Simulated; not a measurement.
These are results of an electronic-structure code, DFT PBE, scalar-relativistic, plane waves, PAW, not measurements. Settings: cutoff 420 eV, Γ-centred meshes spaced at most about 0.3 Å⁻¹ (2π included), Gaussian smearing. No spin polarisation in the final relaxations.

Temperature and zero-point effects are left out.

Two relaxed structures of Zn₃Se₂S:

A.

```cif
data_structure
_symmetry_space_group_name_H-M 'P3m1'
_symmetry_Int_Tables_number 156
_cell_length_a 3.9860
_cell_length_b 3.9860
_cell_length_c 9.7656
_cell_angle_alpha 90.000
_cell_angle_beta 90.000
_cell_angle_gamma 120.000
_cell_volume 134.37
loop_
_atom_site_label
_atom_site_type_symbol
_atom_site_symmetry_multiplicity
_atom_site_Wyckoff_symbol
_atom_site_fract_x
_atom_site_fract_y
_atom_site_fract_z
_atom_site_occupancy
Zn1 Zn 1 a 0.00000 0.00000 0.99049 1
Zn2 Zn 1 c 0.66667 0.33333 0.33309 1
Zn3 Zn 1 b 0.33333 0.66667 0.67604 1
Se1 Se 1 c 0.66667 0.33333 0.07966 1
Se2 Se 1 b 0.33333 0.66667 0.42170 1
S1 S 1 a 0.00000 0.00000 0.74902 1
```

B.

```cif
data_structure
_symmetry_space_group_name_H-M 'P6_3mc'
_symmetry_Int_Tables_number 186
_cell_length_a 3.9800
_cell_length_b 3.9800
_cell_length_c 19.6089
_cell_angle_alpha 90.000
_cell_angle_beta 90.000
_cell_angle_gamma 120.000
_cell_volume 269.00
loop_
_atom_site_label
_atom_site_type_symbol
_atom_site_symmetry_multiplicity
_atom_site_Wyckoff_symbol
_atom_site_fract_x
_atom_site_fract_y
_atom_site_fract_z
_atom_site_occupancy
Zn1 Zn 2 b 0.33333 0.66667 0.99705 1
Zn2 Zn 2 b 0.33333 0.66667 0.34000 1
Zn3 Zn 2 b 0.33333 0.66667 0.66852 1
Se1 Se 2 b 0.33333 0.66667 0.12401 1
Se2 Se 2 b 0.33333 0.66667 0.79503 1
S1 S 2 b 0.33333 0.66667 0.46039 1
```

**Question.** Which would you expect to be lower, and how large is the difference?

**Answer.** A is lower, by 4 meV/atom. A has Se and S ordered on zinc blende sites, space group P3m1 (No. 156), 22.4 Å³/atom and a gap of 1.26 eV on its mesh; B has Se and S ordered on wurtzite sites, space group P6_3mc (No. 186), 22.4 Å³/atom and a gap of 1.30 eV. In A, Zn on its first site is surrounded by 1 S at 2.36 Å and 3 Se at 2.46 Å; Se on its first site is surrounded by 4 Zn at 2.46–2.47 Å; S has 4 Zn at 2.36–2.41 Å; 3 more sites not described. In B, Zn on its first site is surrounded by 3 S at 2.41 Å and 1 Se at 2.49 Å; Se on its first site is surrounded by 4 Zn at 2.46–2.49 Å; S is surrounded by 4 Zn at 2.36–2.41 Å; 3 more sites not described. Both come from invented guesses.

Kohn–Sham gaps at this level usually fall short of measured ones. Cells relaxed within their symmetry can be saddle points.

Time and hardware: of two of the runs behind this (PBE cell relaxation; inputs of 6 to 12 atoms), the shorter took 97 s of wall time and the longer 6 min, on one thread of AMD EPYC 7R43 (Zen 3). Launch command: `dft run input.yaml --threads 1 --pin off --max-ram 2560MiB --backend cpu --events-out ev --progress --plain --runs-dir out`. The hosts were shared with other jobs. The program was a development build.
